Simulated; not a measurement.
# TiTe (F-43m): reference runs

Reference runs on TiTe: the cell as given.

All numbers are computed with an electronic-structure code; they aren't measurements. Logs are shortened: lines on timing, memory, paths and dates and some standing lists are left out, and cuts for length are marked.

**1. The crystal as given**

It takes space group F-43m (No. 216, cubic). Conventional cell: a = 6.621 Å, b = 6.621 Å, c = 6.621 Å, α = 90.00°, β = 90.00°, γ = 90.00°. Ti (site symmetry -43m) is surrounded by 4 Te at 2.87 Å. Around Te (site symmetry -43m) lie 4 Ti at 2.87 Å.

The cell comes from a database or a generator and needn't be the stable form of this composition.

**2. Single point, PBE**

The input, input.yaml:

```yaml
crystal:
  lattice:
    - [0.0, 3.31059896, 3.31059896]
    - [3.31059896, 0.0, 3.31059896]
    - [3.31059896, 3.31059896, 0.0]
  atoms:
    - { symbol: Ti, position: [0.0, 0.0, 0.0] }
    - { symbol: Te, position: [0.25, 0.25, 0.25] }
kpoints:
  mp_grid: { grid: [7, 7, 7] }
scf:
  occupations: { method: fermi_dirac, width: 0.05 }
hamiltonian:
  xc: pbe
  pseudopotentials: { kind: all_electron, lapw: { basis_error: 0.001 } }
output:
  forces: true
  stress: true
  eigenvalues: true
  populations: true
```

Potentials or basis: all-electron LAPW, scalar-relativistic.

Launch:

```
$ dft run input.yaml --threads 1 --pin off --max-ram 3072MiB --backend cpu --events-out ev --progress --plain --runs-dir out
```

What it wrote:

```text
Warning: RAYON_NUM_THREADS=1 ignored (pool sized by the plan → 1); use --threads N
Ti: projections on atomic orbitals take those of the free atom 1s2 2s2 2p6 3s2 3p6 3d2 4s2, of charge +0.00 (hamiltonian.pseudopotentials.projection_atoms)
Te: projections on atomic orbitals take those of the free atom 1s2 2s2 2p6 3s2 3p6 3d10 4s2 4p6 4d10 5s2 5p4, of charge +0.00 (hamiltonian.pseudopotentials.projection_atoms)
LAPW: plane waves up to 7.585 Å⁻¹, error target 1.0e-3 eV per atom; small_component_spin mean_spin; Ti in spheres of 1.399 Å, 12 of its electrons in bands, Dirac shells []; Te in spheres of 1.468 Å, 24 of its electrons in bands, Dirac shells [] (how accurate: hamiltonian.pseudopotentials.lapw.basis_error, Limitations)
Engine: dft, aarch64-unknown-linux-gnu
Pseudopotentials: kind: all_electron
Pseudopotential: Ti, LAPW, valence charge 12, lapw/all_electron/scalar/gaussian/Ti, Koelling and Harmon's equation, gaussian nucleus
Pseudopotential: Te, LAPW, valence charge 24, lapw/all_electron/scalar/gaussian/Te, Koelling and Harmon's equation, gaussian nucleus
Functional definition: PBE
  parameter kappa = 0.804
  parameter beta = 0.06672455060314922
  exchange = pbe_x(kappa = kappa, mu = beta*pi^2/3)
  correlation = pbe_c(beta = beta)
Crystal: 2 atoms, lattice volume = 72.569 Å³
Basis set: ecut = 219.2073886629556 eV, 531 PW (Γ), exchange–correlation at level 2
Bands: 22, of which v1, the nominal top of the filled ones, is band 18 counted from 1 (17 counted from 0)
Symmetry: 24 space group operations
Space group: F-43m (ITA 216), of the structure as read, at distance tolerance 4.2e-5 Å
k-points: 20 of 343 (time reversal used)
Non-local potential: Ti, projectors of the file, none
Non-local potential: Te, projectors of the file, none
Initial density: superposition of atomic densities (chi_scale 0.1, normalization cell, long waves kept (reshape's long-wave potential 0.00 eV rms))
Initial wavefunctions: plane waves of lowest kinetic energy (no species holds an atomic orbital)
Functional: x = pbe(κ = 0.804, μ = 0.2195149727645171), c = pbe(β = 0.06672455060314922)
iter 1 solved again at ethr=7.85e-4 eV; its pass at ethr=1.00e-1 eV (dr2=2.83e-1 eV) is discarded
SCF iter   1: F=—  HF=-208117.577925 eV  |F-HF|=—  |Δ(HF+E_count)|=         —  Δρ=1.64e-2  dr2=2.84e-1  ethr=7.85e-4  ⟨swp⟩=2.6  Hψ=2944  notcnv=0
preconditioner: auto → LDOS  [metal: Δε(μ)=0.011 eV  Ē_g=5.160 eV  σ=0.050 eV  W_gap=0.06  n_scr=14 (ndim 8)  ℏωp=13.8 eV  f_vac=0.088  D(μ)=7.98/eV (n_scr^D=112)  β→1.0]
SCF iter   2: F=—  HF=-208117.540358 eV  |F-HF|=—  |Δ(HF+E_count)|=   3.76e-2  Δρ=5.32e-3  dr2=3.64e-2  ethr=7.85e-4  ⟨swp⟩=2.0  Hψ=1397  notcnv=0
iter 3 solved again at ethr=6.95e-6 eV; its pass at ethr=1.01e-4 eV (dr2=2.50e-3 eV) is discarded
SCF iter   3: F=—  HF=-208117.553116 eV  |F-HF|=—  |Δ(HF+E_count)|=   1.28e-2  Δρ=1.98e-3  dr2=2.49e-3  ethr=6.95e-6  ⟨swp⟩=2.0  Hψ=2348  notcnv=0
SCF iter   4: F=—  HF=-208117.548430 eV  |F-HF|=—  |Δ(HF+E_count)|=         —  Δρ=1.07e-3  dr2=1.27e-3  ethr=6.92e-6  ⟨swp⟩=3.0  Hψ=1440  notcnv=0
the basis was enlarged: its passes take 133.1 KiB over the memory plan, 1 of 1 planned eigensolver slots
SCF iter   5: F=—  HF=-208117.548933 eV  |F-HF|=—  |Δ(HF+E_count)|=   5.04e-4  Δρ=3.21e-4  dr2=1.26e-4  ethr=3.52e-6  ⟨swp⟩=2.0  Hψ=1350  notcnv=0
SCF iter   6: F=—  HF=-208117.548954 eV  |F-HF|=—  |Δ(HF+E_count)|=   2.11e-5  Δρ=5.88e-5  dr2=4.85e-6  ethr=3.50e-7  ⟨swp⟩=3.0  Hψ=1408  notcnv=0
SCF iter   7: F=—  HF=-208117.548952 eV  |F-HF|=—  |Δ(HF+E_count)|=   2.57e-6  Δρ=2.17e-5  dr2=7.32e-7  ethr=1.35e-8  ⟨swp⟩=2.9  Hψ=1377  notcnv=0
SCF iter   8: F=-208117.548952 eV  HF=-208117.548952 eV  |F-HF|=1.85e-8  |Δ(HF+E_count)|=   2.21e-7  Δρ=5.61e-6  dr2=3.52e-8  ethr=2.03e-9  ⟨swp⟩=3.0  Hψ=1433  notcnv=0
SCF 1 converged in 8 iterations: F = -208117.548952 eV  dr2 = 3.52e-8
SCF converged after 8 iterations
Free energy (F): -208117.548952 eV
Harris-Foulkes:  -208117.548952 eV  (|F-HF|=1.85e-8)
Internal energy: -208117.488966 eV  (E = F + TS)
E sigma→0 (E₀):  -208117.518959 eV
Entropy (-TS):   -0.059987 eV (-29.993 meV/atom)
Fermi energy:    7.816567 eV
--- Per-component energies (eV) ---
  E_band       = -1433.000248
  E_kinetic    = 218703.786703
  E_xc         = -5937.231600
  E_electrostatic = -420884.044069  (all electrons and nuclei)
  E_smearing   = -0.059987  (= −TS)
  E_closure    = 0.000000  (closes the sum)
  E_atoms      = -208107.856838  (free atoms, spherical and without spin; not in F)
  Σ components = -208117.548952   (vs F -208117.548952, Δ=0.00e0)
  Basis errors (estimates in eV, not in F): energy 4.1e-4 per atom: plane waves 3.6e-4 (2.1e-4 summed), levels above the bands 7.0e-20, relativity 8.3e-9, radial functions 4.4e-5, core shells 6.5e-8; eigenvalues (radial functions only) 8.0e-7; not estimated: angular momenta, meshes, grids; target (lapw.basis_error) 1.0e-3; muffin-tin radii Ti 1.399 Å, Te 1.468 Å
--- Forces (eV/Å), atoms counted from 1 ---
  atom   1  Ti     0.00000000    -0.00000000    -0.00000000
  atom   2  Te    -0.00000000     0.00000000    -0.00000000
  max |Σ_I F_I| component: 1.85e-17 eV/Å
--- Stress (GPa, compression-positive) ---
       -6.231455       0.000000      -0.000000
        0.000000      -6.231455      -0.000000
       -0.000000      -0.000000      -6.231455
  P = ⅓ Tr σ = -6.2315 GPa (-62.315 kbar)
--- Band table (eV; the first three rows and the last of 20) ---
  k-point 0: bands = ["-151.9980", "-102.0355", "-102.0355", "-102.0355", "-49.9834", "-29.3721", "-29.3721", "-29.3721", "-29.3588", "-29.3588", "-26.2503", "-26.2503", "-26.2503", "-4.0799", "4.8652", "4.8652", "4.8652", "7.9138", "7.9138", "8.7379", "10.0459", "10.0459"]
  k-point 1: bands = ["-151.9980", "-102.0355", "-102.0355", "-102.0355", "-49.9834", "-29.3719", "-29.3719", "-29.3715", "-29.3588", "-29.3588", "-26.2519", "-26.2506", "-26.2506", "-4.0072", "4.5036", "4.8820", "4.8820", "7.8861", "7.8861", "9.0078", "9.7955", "9.8714"]
  k-point 2: bands = ["-151.9980", "-102.0355", "-102.0355", "-102.0355", "-49.9833", "-29.3715", "-29.3715", "-29.3700", "-29.3588", "-29.3588", "-26.2555", "-26.2513", "-26.2513", "-3.8344", "3.8538", "4.9137", "4.9137", "7.8861", "7.8861", "8.5419", "9.4813", "9.4813"]
  k-point 19: bands = ["-151.9980", "-102.0355", "-102.0355", "-102.0355", "-49.9833", "-29.3706", "-29.3703", "-29.3684", "-29.3590", "-29.3587", "-26.2584", "-26.2544", "-26.2534", "-3.5339", "3.8413", "4.1283", "4.8284", "7.3801", "7.8237", "8.1030", "8.4620", "8.8180"]
--- Löwdin populations: 2 sites ---
  site symbol       q [e]
     0     Ti     21.3753
     1     Te     52.4560
  spilling = 0.002280 (of n_electrons = 74.000000)
```

It took 9.6 s on 1 thread of Arm Neoverse V2, shared host; peak memory 0.27 GiB.

What came out:

```
Free energy            : -208117.5490 eV
Pressure               : -6.2 GPa
Band gap on the k mesh : none (metal or under the smearing width)
Loewdin charges        : Ti +0.62; Te -0.46 e
```

Caveat: the atomic charges don't sum to the cell's charge.
